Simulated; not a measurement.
# O started on a P site in zincblende AlP, 64 atoms, charge +1

Level of theory: DFT, PBEsol, PAW, plane waves.

Command:

```sh
dft run in.yaml --threads 8 --pin off --max-ram 17100MiB --runs-dir r --events-out ev --progress --plain
```

The input less its lattice and atoms:

```yaml
crystal:
  symmetry: { detect: false }
kpoints:
  mp_grid: { grid: [1, 1, 1], shift: [0.25, 0.25, 0.25] }
hamiltonian:
  xc: pbesol
total_charge: 1
scf:
  occupations: { method: fermi_dirac, width: 0.01 }
relax:
  f_tol: 0.03
  max_steps: 80
  escape_saddle: false
  adjacent_minimum: "off"
output:
  forces: true
  eigenvalues: true
  populations: true
  charged_corrections: { epsilon: 9.8 }
```

Start:

```
Al P O
1.0
    10.94000    0.00000    0.00000
     0.00000   10.94000    0.00000
     0.00000    0.00000   10.94000
Al P O
32 31 1
Direct
  0.00058 0.00136 0.99751
  0.99900 0.99862 0.50015
  0.99879 0.49681 0.00001
  0.00088 0.49717 0.50126
  0.49911 0.00170 0.99966
  0.50274 0.99941 0.50334
  0.50124 0.50167 0.00236
  0.50160 0.49707 0.50052
  0.25040 0.25044 0.99923
  0.24923 0.25057 0.50423
  0.24921 0.74983 0.00367
  0.24905 0.74999 0.50158
  0.75082 0.24668 0.00088
  0.75077 0.24808 0.49971
  0.74814 0.74870 0.99864
  0.75035 0.74851 0.50000
  0.24946 0.00106 0.25022
  0.24921 0.99975 0.74938
  0.24833 0.50115 0.25022
  0.24988 0.49712 0.74696
  0.74786 0.00203 0.24757
  0.75004 0.00462 0.75008
  0.74999 0.49973 0.24729
  0.75010 0.49932 0.74885
  0.99867 0.24594 0.24843
  0.99906 0.25185 0.75162
  0.00014 0.74934 0.24799
  0.00071 0.75011 0.74860
  0.49894 0.25009 0.25218
  0.50131 0.25123 0.74998
  0.49995 0.74945 0.24963
  0.50038 0.75296 0.75048
  0.12282 0.12260 0.12059
  0.12849 0.12532 0.62644
  0.12423 0.62467 0.12656
  0.12397 0.62757 0.62582
  0.62490 0.12602 0.12144
  0.62710 0.12106 0.62554
  0.62901 0.62463 0.12570
  0.37571 0.37294 0.12641
  0.37739 0.37649 0.62374
  0.37652 0.87324 0.12517
  0.37292 0.87893 0.62400
  0.87285 0.37675 0.12188
  0.87708 0.37433 0.62166
  0.87482 0.87433 0.12746
  0.87468 0.87606 0.62472
  0.37771 0.12672 0.37651
  0.37356 0.12510 0.87288
  0.37144 0.62142 0.37456
  0.37408 0.62219 0.87548
  0.87836 0.12724 0.37281
  0.87736 0.12733 0.87411
  0.87570 0.62515 0.37605
  0.87586 0.62725 0.87193
  0.12867 0.37384 0.37396
  0.12581 0.37245 0.87429
  0.12448 0.87420 0.37571
  0.12511 0.87346 0.87355
  0.62473 0.37102 0.37311
  0.62376 0.37359 0.87493
  0.62668 0.87284 0.37539
  0.62538 0.87709 0.87544
  0.62472 0.62652 0.62743
```

Steps:

```tsv
step	energy less the first (eV)	largest force component (eV/Å)
start	0.000	1.007
1	-1.127	0.384
2	-1.285	0.138
3	-1.296	0.031
4	-1.296	0.024
```

A structure on the way, about -1.29 eV from the start:

```
Al P O
1.0
    10.94000    0.00000    0.00000
     0.00000   10.94000    0.00000
     0.00000    0.00000   10.94000
Al P O
32 31 1
Direct
  0.00060 0.99952 0.00004
  0.99812 0.99750 0.49948
  0.99778 0.49961 0.99721
  0.00031 0.49929 0.49975
  0.49990 0.99765 0.99722
  0.50016 0.99950 0.49989
  0.50019 0.49961 0.99993
  0.51171 0.51126 0.51084
  0.25018 0.24958 0.99988
  0.25212 0.25159 0.49958
  0.25254 0.74989 0.99775
  0.24996 0.74943 0.49972
  0.75026 0.25207 0.99761
  0.75011 0.24953 0.49971
  0.75035 0.74990 0.99999
  0.73885 0.73818 0.51145
  0.25003 0.99988 0.24994
  0.25216 0.99753 0.74974
  0.25182 0.49940 0.25182
  0.25022 0.50005 0.74983
  0.75000 0.99733 0.25183
  0.75047 0.00026 0.74992
  0.75017 0.49987 0.24978
  0.73843 0.51147 0.73803
  0.00021 0.24942 0.24941
  0.99810 0.25201 0.74989
  0.99761 0.74972 0.25216
  0.00050 0.74996 0.74956
  0.49958 0.25177 0.25176
  0.50024 0.24984 0.74984
  0.50007 0.74971 0.24965
  0.51148 0.73836 0.73849
  0.12537 0.12475 0.12484
  0.12504 0.12487 0.62498
  0.12495 0.62488 0.12484
  0.12527 0.62458 0.62484
  0.62498 0.12492 0.12480
  0.62516 0.12484 0.62489
  0.62533 0.62487 0.12493
  0.37538 0.37533 0.12496
  0.38066 0.38040 0.62525
  0.37574 0.87470 0.12480
  0.38041 0.86924 0.62435
  0.87485 0.37532 0.12474
  0.86966 0.37999 0.62450
  0.87496 0.87455 0.12512
  0.86996 0.86978 0.62548
  0.37575 0.12477 0.37550
  0.37554 0.12473 0.87413
  0.38059 0.62505 0.38005
  0.38072 0.62430 0.86967
  0.87469 0.12455 0.37510
  0.87529 0.12514 0.87495
  0.86995 0.62416 0.38048
  0.86988 0.62572 0.86927
  0.12521 0.37474 0.37513
  0.12527 0.37529 0.87438
  0.12507 0.87418 0.37521
  0.12562 0.87431 0.87456
  0.62565 0.38013 0.38017
  0.62482 0.38019 0.86946
  0.62478 0.86924 0.38027
  0.62613 0.86969 0.86953
  0.62493 0.62473 0.62464
```

End:

```
Al P O
1.0
    10.94000    0.00000    0.00000
     0.00000   10.94000    0.00000
     0.00000    0.00000   10.94000
Al P O
32 31 1
Direct
  0.00045 0.99986 0.00003
  0.99754 0.99715 0.49972
  0.99769 0.49957 0.99729
  0.99984 0.49981 0.49991
  0.50009 0.99720 0.99718
  0.50022 0.99962 0.49982
  0.50030 0.49978 0.99950
  0.51269 0.51264 0.51226
  0.25008 0.24955 0.99979
  0.25224 0.25185 0.49972
  0.25266 0.74955 0.99740
  0.25012 0.74945 0.49989
  0.75012 0.25212 0.99757
  0.74984 0.24997 0.50002
  0.75026 0.74976 0.99983
  0.73729 0.73719 0.51265
  0.25000 0.99972 0.24963
  0.25272 0.99730 0.74968
  0.25235 0.49960 0.25201
  0.25024 0.49990 0.74947
  0.75003 0.99731 0.25236
  0.75024 0.99991 0.74988
  0.74985 0.49994 0.24990
  0.73726 0.51295 0.73690
  0.00016 0.24954 0.24971
  0.99785 0.25216 0.74971
  0.99779 0.74953 0.25225
  0.00022 0.74974 0.74984
  0.50008 0.25193 0.25197
  0.50040 0.24996 0.74944
  0.50030 0.74947 0.24971
  0.51306 0.73709 0.73685
  0.12533 0.12489 0.12494
  0.12516 0.12459 0.62487
  0.12520 0.62476 0.12478
  0.12510 0.62476 0.62484
  0.62522 0.12460 0.12482
  0.62525 0.12470 0.62485
  0.62525 0.62477 0.12470
  0.37567 0.37521 0.12484
  0.38110 0.38069 0.62508
  0.37572 0.87430 0.12472
  0.38108 0.86878 0.62429
  0.87473 0.37531 0.12489
  0.86933 0.38057 0.62454
  0.87499 0.87453 0.12524
  0.86939 0.86899 0.62541
  0.37560 0.12482 0.37522
  0.37581 0.12477 0.87423
  0.38111 0.62519 0.38067
  0.38109 0.62432 0.86886
  0.87462 0.12476 0.37543
  0.87509 0.12511 0.87471
  0.86919 0.62437 0.38077
  0.86951 0.62519 0.86909
  0.12520 0.37520 0.37530
  0.12525 0.37527 0.87433
  0.12512 0.87428 0.37533
  0.12561 0.87450 0.87460
  0.62552 0.38070 0.38071
  0.62495 0.38052 0.86897
  0.62468 0.86876 0.38071
  0.62578 0.86895 0.86900
  0.62523 0.62541 0.62491
```

The run converged.

Time: 44 s of wall time on 8 threads of a Neoverse-V1 processor, on a host shared with other runs; peak host memory 1.7 GiB.

**Question.** How much energy did the relaxation gain, and which atom moved most?

**Answer.** 1.30 eV in 4 steps, from a start with small random displacements; atom 32 (Al) moved 0.27 Å, the median atom 0.04 Å (drift of the whole cell removed).

The one k point has no symmetry partners, which can distort the end along one axis.
